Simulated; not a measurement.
## zigzag graphene nanoribbon (N = 5, H/H2 edges): bands by functional and under strain

What gap, if any, does the zigzag graphene nanoribbon (N = 5, H/H2 edges) have, and how does it change with the functional and under strain?

Method: DFT PBE, plane waves, PAW; relaxation of a wire's period, in the first sound run; inputs show where later runs differ.

Report form: the programs' logs are mostly left out.

### 1. The starting structure

The cell holds 13 atoms: 3 H and 10 C. Cell: a = 17.960 Å, b = 8.760 Å, c = 2.460 Å, α = 90.0°, β = 90.0°, γ = 90.0°. Vacuum lies along a and b. The structure's axis is c.

### 2. The relaxed wire

Band widths follow the bond lengths, so the wire is relaxed first. The atoms and the third cell vector are free; the box across stays fixed as vacuum. Moments are seeded so that a magnetic state can form if it lies lower. A Fermi-Dirac smearing is set since the result may be a metal. The pressure printed is a third of the stress's trace over the whole box, vacuum included; only the stress along the axis is relaxed.

Input file input.yaml:

```yaml
crystal:
  lattice:
    - [17.96, 0.0, 0.0]
    - [0.0, 8.76, 0.0]
    - [0.0, 0.0, 2.4595121467]
  atoms:
    - { symbol: H, position: [0.194877506, 0.5, 0.0] }
    - { symbol: C, position: [0.254454343, 0.5, 0.0], spin: 0.5 }
    - { symbol: C, position: [0.412583519, 0.5, 0.0] }
    - { symbol: C, position: [0.491648107, 0.5, 0.0] }
    - { symbol: C, position: [0.649777283, 0.5, 0.0] }
    - { symbol: C, position: [0.728841871, 0.5, 0.0] }
    - { symbol: C, position: [0.293986637, 0.5, 0.5] }
    - { symbol: C, position: [0.373051225, 0.5, 0.5] }
    - { symbol: C, position: [0.531180401, 0.5, 0.5] }
    - { symbol: C, position: [0.610244989, 0.5, 0.5] }
    - { symbol: C, position: [0.768374165, 0.5, 0.5], spin: -0.5 }
    - { symbol: H, position: [0.805122494, 0.600456621, 0.5] }
    - { symbol: H, position: [0.805122494, 0.399543379, 0.5] }
magnetization:
  spin_polarized: true
kpoints:
  mp_grid: { grid: [1, 1, 33] }
scf:
  occupations: { method: fermi_dirac, width: 0.05 }
hamiltonian:
  xc: pbe
relax:
  cell: { fix: [a, b, alpha, beta, gamma] }
  max_steps: 60
```

Launch:

```bash
$ dft run input.yaml --threads 4 --pin off --max-ram 16384MiB --backend cpu --events-out ev --progress --plain --runs-dir out
```

Elapsed: 2 min, on 4 threads of Arm Neoverse V1, shared host; peak memory 0.92 GiB; 7.8 min of CPU time.

Step by step:

```csv
step,energy less that of the first step (eV),largest force component (eV/Å),pressure (GPa),volume (Å³)
1,0.0000,4.4273,1.65,386.95
2,-0.2207,1.8278,0.52,389.41
3,-0.2581,0.2636,0.05,390.66
4,-0.2591,0.0247,0.00,390.81
5,-0.2591,0.0014,-0.01,390.83
6*,-0.2628,0.0027,0.01,390.83
```

Relaxation steps marked * repeat the geometry before them on a plane-wave basis chosen anew for their cell, so energy and pressure can jump there.

The run keeps the 4 symmetry operations that it works with, so distortions that break them were not tested.

```csv
cell as run,before,after,change
c (Å),2.460,2.484,+1.0 %
```

The atoms that moved most (Å, along periodic axes as changes of fractional coordinates times the final cell, across vacuum about the mean position):

```csv
atom,dx,dy,dz,length
H13,0.086,0.012,0.000,0.087
H12,0.086,-0.012,0.000,0.087
C11,0.045,0.000,0.000,0.045
C6,-0.039,0.000,0.000,0.039
C7,-0.039,0.000,0.000,0.039
H1,-0.031,0.000,0.000,0.031
C3,-0.022,0.000,0.000,0.022
C10,-0.022,0.000,0.000,0.022
```

The relaxed structure:

```cif
data_structure
_symmetry_space_group_name_H-M 'P 1'
_symmetry_Int_Tables_number 1
_cell_length_a 17.9600
_cell_length_b 8.7600
_cell_length_c 2.4841
_cell_angle_alpha 90.000
_cell_angle_beta 90.000
_cell_angle_gamma 90.000
_cell_volume 390.83
loop_
_atom_site_label
_atom_site_type_symbol
_atom_site_fract_x
_atom_site_fract_y
_atom_site_fract_z
_atom_site_occupancy
H1 H 0.19317 0.50000 0.00000 1
C2 C 0.25399 0.50000 0.00000 1
C3 C 0.41135 0.50000 0.00000 1
C4 C 0.49061 0.50000 0.00000 1
C5 C 0.64957 0.50000 0.00000 1
C6 C 0.72664 0.50000 0.00000 1
C7 C 0.29181 0.50000 0.50000 1
C8 C 0.37197 0.50000 0.50000 1
C9 C 0.53041 0.50000 0.50000 1
C10 C 0.60902 0.50000 0.50000 1
C11 C 0.77091 0.50000 0.50000 1
H12 H 0.80990 0.59913 0.50000 1
H13 H 0.80990 0.40087 0.50000 1
```

This step gave:

| Item | Value |
| --- | --- |
| energy at zero smearing | -2556.2751 eV |
| total moment | 0.9953 μB |
| absolute moment | 1.468 μB |
| cell length along the wire | 2.484 Å |

Site moment by atom:

| atom | site moment (μB) |
| --- | --- |
| H1 | -0.003 |
| C2 | 0.064 |
| C3 | -0.024 |
| C4 | 0.056 |
| C5 | -0.034 |
| C6 | 0.133 |
| C7 | -0.030 |
| C8 | 0.058 |
| C9 | -0.027 |
| C10 | 0.082 |
| C11 | -0.010 |
| H12 | 0.025 |
| H13 | 0.025 |

The cell's length comes to 2.484 Å with an absolute moment of 1.47 μB a cell.

### 3. The perfect wire

This step: DFT PBE, plane waves, PAW; bands of a perfect wire.

At the relaxed period the bands are computed along the axis; those that cross an energy going forward count the channels that a perfect wire would open there.

Input file input.yaml:

```yaml
crystal:
  lattice:
    - [17.96, 0.0, 0.0]
    - [0.0, 8.76, 0.0]
    - [0.0, 0.0, 2.4841459918]
  atoms:
    - { symbol: H, position: [0.193169007, 0.5, 0.0] }
    - { symbol: C, position: [0.253993562, 0.5, 0.0], spin: 0.17 }
    - { symbol: C, position: [0.411354452, 0.5, 0.0], spin: -0.06 }
    - { symbol: C, position: [0.490612964, 0.5, 0.0], spin: 0.14 }
    - { symbol: C, position: [0.649570081, 0.5, 0.0], spin: -0.09 }
    - { symbol: C, position: [0.726644822, 0.5, 0.0], spin: 0.34 }
    - { symbol: C, position: [0.291806666, 0.5, 0.5], spin: -0.08 }
    - { symbol: C, position: [0.371972486, 0.5, 0.5], spin: 0.15 }
    - { symbol: C, position: [0.530410973, 0.5, 0.5], spin: -0.07 }
    - { symbol: C, position: [0.609019385, 0.5, 0.5], spin: 0.21 }
    - { symbol: C, position: [0.770905454, 0.5, 0.5] }
    - { symbol: H, position: [0.809902591, 0.59912909, 0.5], spin: 0.06 }
    - { symbol: H, position: [0.809902591, 0.40087091, 0.5], spin: 0.06 }
magnetization:
  spin_polarized: true
kpoints:
  mp_grid: { grid: [1, 1, 33] }
  band_path: { path: ["Γ", Z], npoints: 50 }
scf:
  occupations: { method: fermi_dirac, width: 0.05 }
hamiltonian:
  xc: pbe
output:
  dos: { e_range: [-5, 4] }
  write_potential: true
  write_density: true
  volumetric_format: npy
  elf: true
```

Elapsed: 58 s, on 4 threads; peak memory 1.1 GiB.

This step gave:

| Quantity | Value |
| --- | --- |
| band gap | 0.471 eV |

Electronic bands along the path, in eV, zero at the Fermi level:

```
  point  up 21  up 22  up 23  up 24  down 21  down 22  down 23  down 24
      Γ  -3.17  -0.45   2.21   2.78    -3.12     0.29     2.36     2.99
halfway  -2.35  -0.24   2.20   3.49    -2.09     0.52     2.50     3.64
      Z  -2.49  -0.63   1.87   1.89    -2.32     0.23     2.06     2.15
```

Spin density in the ca plane at fractional y = 0.500, with atoms of H and C within 0.2 Å of it.

Ten even steps from '_' (-0.03 e/Å³) to '@' (0.11 e/Å³), each cell a mean:
```
::::::::::::::::::::::::::
::::::::::::::::::::::::::
::::::::::::::::::::::::::
::::::::::::::::::::::::::
::::::::............::::::
::::::....________....::::
@@**::::::........::::::**
......::::::::::::::::....
____....::::----::::....__
::::::::::--++++--::::::::
::::::::::........::::::::
----::::....____....::::--
==--::::::::::::::::::::--
......::::::::::::::::....
......::::::====::::::....
::::::::::::----::::::::::
::::::......____......::::
##++::::............::::++
--::::::::::::::::::::::::
......::::::::::::::::....
::::::::::::::::::::::::::
::::::::::::::::::::::::::
::::::::::::::::::::::::::
::::::::::::::::::::::::::
```
Columns run along c (2.5 Å), rows up along a (18.0 Å). Atoms in or near the plane, at fractional coordinates: H at (0.00, 0.19), C at (0.00, 0.25), C at (0.00, 0.41), C at (0.00, 0.49), C at (0.00, 0.65), C at (0.00, 0.73), C at (0.50, 0.29), C at (0.50, 0.37), C at (0.50, 0.53), C at (0.50, 0.61), C at (0.50, 0.77).

Valence density in the ca plane at fractional y = 0.500, with atoms of H and C within 0.2 Å of it. It is the smooth field of the valence electrons, not physical close to the nuclei.

Ten even steps from '_' (0.0 e/Å³) to '@' (2.2 e/Å³), each cell a mean:
```
__________________________
__________________________
__________________________
__________________________
____....::========::....__
====++**##%%%%%%%%##**++==
%%%%##**==--------==**##%%
@@%%**--::..____..::--**%%
%%%%%%##****++++****##%%%%
::::--==**%%%%%%%%**==--::
....::--++##@@@@##++--::..
****####%%%%####%%%%####**
@@%%**==--::....::--==**%%
@@%%**==--::....::--==**%%
**####%%%%%%####%%%%%%####
....::--++##%%%%##++--::..
::::--==**##%%%%##**==--::
##%%%%%%####****####%%%%%%
@@##++--::........::--++##
++==::..____________..::==
__________________________
__________________________
__________________________
__________________________
```
Columns run along c (2.5 Å), rows up along a (18.0 Å). Atoms in or near the plane, at fractional coordinates: H at (0.00, 0.19), C at (0.00, 0.25), C at (0.00, 0.41), C at (0.00, 0.49), C at (0.00, 0.65), C at (0.00, 0.73), C at (0.50, 0.29), C at (0.50, 0.37), C at (0.50, 0.53), C at (0.50, 0.61), C at (0.50, 0.77).

ELF in the ca plane at fractional y = 0.500, with atoms of H and C within 0.2 Å of it. It is the smooth field of the valence electrons, not physical close to the nuclei.

Ten even steps from '_' (0.0) to '@' (1.0), each cell a mean:
```
__________________________
__________________________
__________________________
______..::::::::::::..____
__..::--++++++++++++--::..
==++##%%##==....==##%%##++
..--++####++====++####++--
######++--..____..--++####
..--**%%%%**====**%%%%**--
----++****==----==****++--
....--==************==--..
--++%%%%%%++::::++%%%%%%++
====++**++--::::--++**++==
++++****==--::::--==****++
--==##%%%%**----**%%%%##==
..::--++****++++****++--::
::--==****++====++****==--
..--##%%%%**====**%%%%##--
########==::....::==######
@@@@@@@@**..____..**@@@@@@
@@@@%%**::________::**%%@@
--::..________________..::
__________________________
__________________________
```
Columns run along c (2.5 Å), rows up along a (18.0 Å). Atoms in or near the plane, at fractional coordinates: H at (0.00, 0.19), C at (0.00, 0.25), C at (0.00, 0.41), C at (0.00, 0.49), C at (0.00, 0.65), C at (0.00, 0.73), C at (0.50, 0.29), C at (0.50, 0.37), C at (0.50, 0.53), C at (0.50, 0.61), C at (0.50, 0.77).

The gap is 0.471 eV, with an absolute moment of 1.47 μB a cell.

### 4. Levels at the same atoms, k-mesh 1×1×25

This step: DFT LDA, plane waves, PAW; bands of a perfect wire at the PBE geometry.

The atoms stay at the PBE geometry and the functional changes. At fixed atoms LDA and the gradient-corrected functionals usually give like bands; this run checks that. Against the first PBE run of this kind, the mesh along the wire has 25 points against 33.

input.yaml, as its differences from that of step 3:

```diff
@@ -22,3 +22,3 @@
 kpoints:
-  mp_grid: { grid: [1, 1, 33] }
+  mp_grid: { grid: [1, 1, 25] }
   band_path: { path: ["Γ", Z], npoints: 50 }
@@ -27,8 +27,2 @@
 hamiltonian:
-  xc: pbe
-output:
-  dos: { e_range: [-5, 4] }
-  write_potential: true
-  write_density: true
-  volumetric_format: npy
-  elf: true
+  xc: lda
```

Run time: 47 s. Hardware: 4 threads; peak memory 1.1 GiB; 3.1 min of CPU time.

This step gave:

```
energy at zero smearing : -2475.2578 eV
total moment            : 0.9470 μB
absolute moment         : 1.209 μB
band gap                : 0.228 eV
```

The electronic bands at the labelled points (eV, zero at the Fermi level):

| point | up 21 | up 22 | up 23 | up 24 | down 21 | down 22 | down 23 | down 24 |
| --- | --- | --- | --- | --- | --- | --- | --- | --- |
| Γ | -3.19 | -0.33 | 2.37 | 2.79 | -3.11 | 0.13 | 2.44 | 2.95 |
| halfway | -2.30 | -0.11 | 2.23 | 3.61 | -2.11 | 0.36 | 2.45 | 3.69 |
| Z | -2.44 | -0.42 | 1.81 | 1.87 | -2.31 | 0.12 | 2.01 | 2.03 |

Site moment by atom:

| atom | site moment (μB) |
| --- | --- |
| H1 | -0.001 |
| C2 | 0.056 |
| C3 | -0.014 |
| C4 | 0.048 |
| C5 | -0.020 |
| C6 | 0.115 |
| C7 | -0.018 |
| C8 | 0.050 |
| C9 | -0.016 |
| C10 | 0.070 |
| C11 | -0.006 |
| H12 | 0.022 |
| H13 | 0.022 |

The gap is 0.228 eV, against 0.471 eV under PBE at the relaxed period, with an absolute moment of 1.21 μB a cell.

### 5. Another level of theory, k-mesh 1×1×25

This step: DFT PBEsol, plane waves, PAW; bands of a perfect wire at the PBE geometry.

input.yaml, as its differences from that of step 4:

```diff
@@ -27,2 +27,2 @@
 hamiltonian:
-  xc: lda
+  xc: pbesol
```

Wall time 44 s (4 threads); peak memory 1.1 GiB.

The gap is 0.377 eV, against 0.471 eV under PBE at the relaxed period, with an absolute moment of 1.39 μB a cell.

### 6. Another level of theory, cutoff 500 eV, k-mesh 1×1×25

This step: DFT r2SCAN, plane waves, PAW; bands of a perfect wire at the PBE geometry.

The atoms stay at the PBE geometry and the functional changes. r2SCAN also reads the kinetic-energy density; it often gives larger moments and wider gaps than PBE, at a higher cost. Against the first PBE run of this kind, the cutoff is 500 eV against 420 and the mesh along the wire has 25 points against 33.

input.yaml, as its differences from that of step 5:

```diff
@@ -27,2 +27,2 @@
 hamiltonian:
-  xc: pbesol
+  xc: r2scan
```

Wall time 87 s (4 threads); peak memory 1.8 GiB.

Electronic bands along the path, in eV, zero at the Fermi level:

| point | up 21 | up 22 | up 23 | up 24 | down 21 | down 22 | down 23 | down 24 |
| --- | --- | --- | --- | --- | --- | --- | --- | --- |
| Γ | -3.41 | -0.79 | 2.69 | 3.01 | -3.36 | 0.68 | 2.87 | 3.28 |
| halfway | -2.59 | -0.60 | 2.35 | 4.00 | -2.26 | 0.92 | 2.77 | 4.21 |
| Z | -2.72 | -1.09 | 2.02 | 2.02 | -2.52 | 0.61 | 2.23 | 2.39 |

The gap is 1.19 eV, against 0.471 eV under PBE at the relaxed period, with an absolute moment of 2.11 μB a cell.

### 7. Levels at the same atoms, k-mesh 1×1×25 (run 2)

This step: DFT PBE, plane waves, PAW; bands of a perfect wire at the PBE geometry.

The same atoms without spin show what the magnetic order does to the bands. Against the first PBE run of this kind, the mesh along the wire has 25 points against 33.

Input file input.yaml:

```yaml
crystal:
  lattice:
    - [17.96, 0.0, 0.0]
    - [0.0, 8.76, 0.0]
    - [0.0, 0.0, 2.4841459918]
  atoms:
    - { symbol: H, position: [0.193169007, 0.5, 0.0] }
    - { symbol: C, position: [0.253993562, 0.5, 0.0] }
    - { symbol: C, position: [0.411354452, 0.5, 0.0] }
    - { symbol: C, position: [0.490612964, 0.5, 0.0] }
    - { symbol: C, position: [0.649570081, 0.5, 0.0] }
    - { symbol: C, position: [0.726644822, 0.5, 0.0] }
    - { symbol: C, position: [0.291806666, 0.5, 0.5] }
    - { symbol: C, position: [0.371972486, 0.5, 0.5] }
    - { symbol: C, position: [0.530410973, 0.5, 0.5] }
    - { symbol: C, position: [0.609019385, 0.5, 0.5] }
    - { symbol: C, position: [0.770905454, 0.5, 0.5] }
    - { symbol: H, position: [0.809902591, 0.59912909, 0.5] }
    - { symbol: H, position: [0.809902591, 0.40087091, 0.5] }
kpoints:
  mp_grid: { grid: [1, 1, 25] }
  band_path: { path: ["Γ", Z], npoints: 50 }
scf:
  occupations: { method: fermi_dirac, width: 0.05 }
hamiltonian:
  xc: pbe
```

Wall time 19 s (4 threads); peak memory 0.82 GiB; 74 s of CPU time.

The electronic bands at the labelled points (eV, zero at the Fermi level):

```
  point  band 19  band 20  band 21  band 22  band 23  band 24  band 25  band 26
      Γ    -3.50    -3.32    -3.18    -0.12     2.33     2.91     3.07     3.23
halfway    -4.88    -3.78    -2.20     0.09     2.35     3.61     4.17     4.43
      Z    -2.70    -2.56    -2.36    -0.04     1.96     1.96     2.53     2.54
```

Bands cross the Fermi level, where there was a gap of 0.471 eV under PBE at the relaxed period.

### 8. The series together

Times are for 4 threads of Arm Neoverse V1, shared host. Results by setting:

```csv
no.,level,band gap (eV),time,memory (GiB)
1,LDA,0.228,47 s,1.1
2,PBEsol,0.377,44 s,1.1
3,r2SCAN,1.194,87 s,1.8
4,"PBE, no spin",0,19 s,0.82
```

### 9. Strain along the wire, period over the relaxed period 0.97, k-mesh 1×1×25

This step: DFT PBE, plane waves, PAW; relaxation at a fixed period.

The period is set to 0.97 times the relaxed one and the atoms relax within it: strain changes bond lengths and angles, which shifts the bands against each other. Against the first PBE run of this kind, the mesh along the wire has 25 points against 33.

The cell differs from the one that the last finished run ended in (c 2.484 → 2.410 Å).

Input file input.yaml:

```yaml
crystal:
  lattice:
    - [17.96, 0.0, 0.0]
    - [0.0, 8.76, 0.0]
    - [0.0, 0.0, 2.409621612]
  atoms:
    - { symbol: H, position: [0.193169007, 0.5, 0.0] }
    - { symbol: C, position: [0.253993562, 0.5, 0.0], spin: 0.17 }
    - { symbol: C, position: [0.411354452, 0.5, 0.0], spin: -0.06 }
    - { symbol: C, position: [0.490612964, 0.5, 0.0], spin: 0.14 }
    - { symbol: C, position: [0.649570081, 0.5, 0.0], spin: -0.09 }
    - { symbol: C, position: [0.726644822, 0.5, 0.0], spin: 0.34 }
    - { symbol: C, position: [0.291806666, 0.5, 0.5], spin: -0.08 }
    - { symbol: C, position: [0.371972486, 0.5, 0.5], spin: 0.15 }
    - { symbol: C, position: [0.530410973, 0.5, 0.5], spin: -0.07 }
    - { symbol: C, position: [0.609019385, 0.5, 0.5], spin: 0.21 }
    - { symbol: C, position: [0.770905454, 0.5, 0.5] }
    - { symbol: H, position: [0.809902591, 0.59912909, 0.5], spin: 0.06 }
    - { symbol: H, position: [0.809902591, 0.40087091, 0.5], spin: 0.06 }
magnetization:
  spin_polarized: true
kpoints:
  mp_grid: { grid: [1, 1, 25] }
  band_path: { path: ["Γ", Z], npoints: 50 }
scf:
  occupations: { method: fermi_dirac, width: 0.05 }
hamiltonian:
  xc: pbe
relax:
  max_steps: 40
  f_tol: 0.02
output:
  stress: true
```

It took 69 s on 4 threads; peak memory 1.1 GiB.

Relaxation path:

| step | energy less that of the first step (eV) | largest force component (eV/Å) |
| --- | --- | --- |
| 1 | 0.0000 | 0.6594 |
| 2 | -0.0141 | 0.2939 |
| 3 | -0.0167 | 0.0168 |
| 4 | -0.0167 | 0.0169 |

The run keeps the 4 symmetry operations that it works with, so distortions that break them were not tested.

The atoms that moved most (Å):

```csv
atom,dx,dy,dz,length
C2,-0.034,0.000,0.000,0.034
H1,-0.033,0.000,0.000,0.033
H12,0.029,0.001,0.000,0.029
H13,0.029,-0.001,0.000,0.029
C11,0.027,0.000,0.000,0.027
C8,-0.020,0.000,0.000,0.020
C7,-0.019,0.000,0.000,0.019
C6,0.016,0.000,0.000,0.016
```

Final coordinates:

```cif
data_structure
_symmetry_space_group_name_H-M 'P 1'
_symmetry_Int_Tables_number 1
_cell_length_a 17.9600
_cell_length_b 8.7600
_cell_length_c 2.4096
_cell_angle_alpha 90.000
_cell_angle_beta 90.000
_cell_angle_gamma 90.000
_cell_volume 379.10
loop_
_atom_site_label
_atom_site_type_symbol
_atom_site_fract_x
_atom_site_fract_y
_atom_site_fract_z
_atom_site_occupancy
H1 H 0.19130 0.50000 0.00000 1
C2 C 0.25208 0.50000 0.00000 1
C3 C 0.41089 0.50000 0.00000 1
C4 C 0.49016 0.50000 0.00000 1
C5 C 0.65041 0.50000 0.00000 1
C6 C 0.72754 0.50000 0.00000 1
C7 C 0.29074 0.50000 0.50000 1
C8 C 0.37084 0.50000 0.50000 1
C9 C 0.53060 0.50000 0.50000 1
C10 C 0.60925 0.50000 0.50000 1
C11 C 0.77242 0.50000 0.50000 1
H12 H 0.81151 0.59922 0.50000 1
H13 H 0.81151 0.40078 0.50000 1
```

This step gave:

| Quantity | Value |
| --- | --- |
| energy at zero smearing | -2556.0162 eV |
| total moment | 0.9918 μB |
| absolute moment | 1.437 μB |
| band gap | 0.382 eV |

Electronic bands along the path, in eV, zero at the Fermi level:

```csv
point,up 21,up 22,up 23,up 24,down 20,down 21,down 22,down 23
Γ,-2.85,-0.58,2.13,2.75,-3.47,-2.80,0.17,2.30
halfway,-2.46,-0.22,2.35,3.51,-3.79,-2.22,0.56,2.63
Z,-2.37,-0.50,1.95,1.98,-2.29,-2.21,0.31,2.16
```

The gap is 0.382 eV, against 0.471 eV under PBE at the relaxed period, with an absolute moment of 1.44 μB a cell.

(Continued in part 2 of 2.)

[Logs are printed without paths, hosts, clocks, repeated set-up lines and the standing remarks that a program may print on its own settings, such as how far it seeks lower states.]

[Hosts, paths, dates, database ids (printed as entryN), source tags and the programs' standing remarks are cut or masked in the printed files.]
